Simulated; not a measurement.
The calculation used DFT PBE, scalar-relativistic, plane waves, PAW. All cells share a 420 eV cutoff and Γ-centred k meshes spaced about 0.3 Å⁻¹ or finer (0.25 for metals, 2π included). No spin polarisation in the final relaxations.

These are static total energies at zero pressure. All come from trial cells, and lower structures may exist.

Question: Order these relaxed structures of Sn₄Ge₃Te by energy, lowest first, with the energy over the lowest of them.
A.

```xyz
8
Lattice="4.2073 0.0000 0.0000 0.0000 4.2073 0.0000 0.0000 0.0000 11.9434" Properties=species:S:1:pos:R:3 pbc="T T T"
Sn    2.1036    2.1036    0.0000
Sn    0.0000    0.0000    8.7824
Sn    0.0000    0.0000    3.1610
Sn    2.1036    2.1036    5.9717
Ge    2.1036    2.1036    8.9746
Ge    2.1036    2.1036    2.9688
Ge    0.0000    0.0000    5.9717
Te    0.0000    0.0000    0.0000
```

B.

```xyz
8
Lattice="5.9631 0.0000 0.0000 0.0000 5.9631 0.0000 0.0000 0.0000 5.9631" Properties=species:S:1:pos:R:3 pbc="T T T"
Sn    0.0000    2.9816    2.9816
Sn    2.9816    0.0000    2.9816
Sn    2.9816    2.9816    0.0000
Sn    0.0000    0.0000    0.0000
Ge    2.9816    0.0000    0.0000
Ge    0.0000    2.9816    0.0000
Ge    0.0000    0.0000    2.9816
Te    2.9816    2.9816    2.9816
```

C.

```xyz
8
Lattice="4.2505 -5.9309 0.0000 4.2505 5.9309 0.0000 0.0000 0.0000 4.1454" Properties=species:S:1:pos:R:3 pbc="T T T"
Sn    4.2505    3.0778    0.0000
Sn    6.5625    0.0000    2.0727
Sn    1.9386    0.0000    2.0727
Sn    4.2505   -3.0778    0.0000
Ge    2.1253    2.9654    2.0727
Ge    2.1253   -2.9654    2.0727
Ge    0.0000    0.0000    0.0000
Te    4.2505    0.0000    0.0000
```

Answer: C (0 meV/atom), A (15 meV/atom), B (34 meV/atom). Forms: C Cmmm; A P4/mmm; B Pm-3m. Counting Ge or Te atoms around Sn (for each partner element, those within 1.25 times its shortest distance or 1.15 times the sum of covalent radii, where it is the nearest in units of that sum or under 1.3): C has Sn 6; A has Sn 6; B has Sn 6. Even the lowest lies +0.09 eV/atom against the elements.

Spin–orbit coupling, which can matter for Te, is left out. With atoms moved at random, Cmmm and P4/mmm came back. Without a clear test, and held by symmetry: Pm-3m. Some candidate types were left out of the draw beforehand, so a known form may be missing.

Time and hardware: 6 of the runs behind this (PBE cell relaxation; inputs of 8 atoms) needed 17 s to 4.5 min of wall time each (median 50 s), on one thread of Intel Xeon 6975P-C (Granite Rapids). Launch command: `dft run input.yaml --threads 1 --pin off --max-ram 2560MiB --backend cpu --events-out ev --progress --plain --runs-dir out`. The hosts were shared, and the program was a development build.
